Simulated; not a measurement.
Computed with DFT PBE, scalar-relativistic, plane waves, PAW. All cells share a 420 eV cutoff and Γ-centred k meshes spaced at most about 0.3 Å⁻¹ (about 0.25 or finer for metals, 2π included). Collinear spin in cells that started with moments and kept them past the coarse steps, no spin elsewhere.

All energies are static (0 K, no zero-point motion).

Two forms of Al₃Fe were relaxed alike.

A. (site moments Fe 2.7 μB)

```
Al Fe
1.0
    -2.63482    2.63482    2.63482
     2.63482   -2.63482    2.63482
     2.63482    2.63482   -2.63482
Al Fe
3 1
Direct
  0.00000 0.50000 0.50000
  0.50000 0.00000 0.50000
  0.50000 0.50000 0.00000
  0.00000 0.00000 0.00000
```

B. (no spin)

```
Al Fe
1.0
     3.09438    0.00000    0.00000
     0.00000    3.09438    0.00000
     0.00000    0.00000    5.68743
Al Fe
3 1
Direct
  0.00000 0.00000 0.50000
  0.50000 0.50000 0.77473
  0.50000 0.50000 0.22527
  0.00000 0.00000 0.00000
```

Question: Which is lower in energy, and by how much?

Answer: B is lower, by 0.75 eV/atom. A has space group Im-3m (No. 229), 18.3 Å³/atom and no gap on its mesh; B has space group P4/mmm (No. 123), 13.6 Å³/atom and no gap. Counting all near atoms (those within 1.25 times the shortest distance at each site; a plus sign parts nearer from farther groups; a slash parts the counts of unlike sites), A has Al 6, Fe 6 and B has Al 14/9+5, Fe 8+6. Their magnetic states differ too. The denser one is the lower, and pressure would at first widen the difference. Both come from invented guesses. A third cell relaxed alike, in Pmma, lies 43 meV/atom below the lower of the two; the P4/mmm cell fell into it when its atoms were moved at random.

The magnetic state reached may not be the lowest. Trial moments died out on the coarse mesh in P4/mmm; another magnetic start might hold. Cells relaxed within their symmetry can be saddle points. Some candidate types were left out of the draw beforehand, so a known form may be missing.

Wall time of the runs, where recorded: PBE single point (4 atoms), 14 s; PBE cell relaxation (3 runs, 4 to 8 atoms), 2 to 4.6 min each. They ran on one thread of Intel Xeon at 2.5 GHz (Skylake/Cascade Lake). Launch command: `dft run input.yaml --threads 1 --pin off --max-ram 2560MiB --backend cpu --events-out ev --progress --plain --runs-dir out`. This isn't a like-for-like benchmark. The hosts were shared with other jobs. The program was a development build.
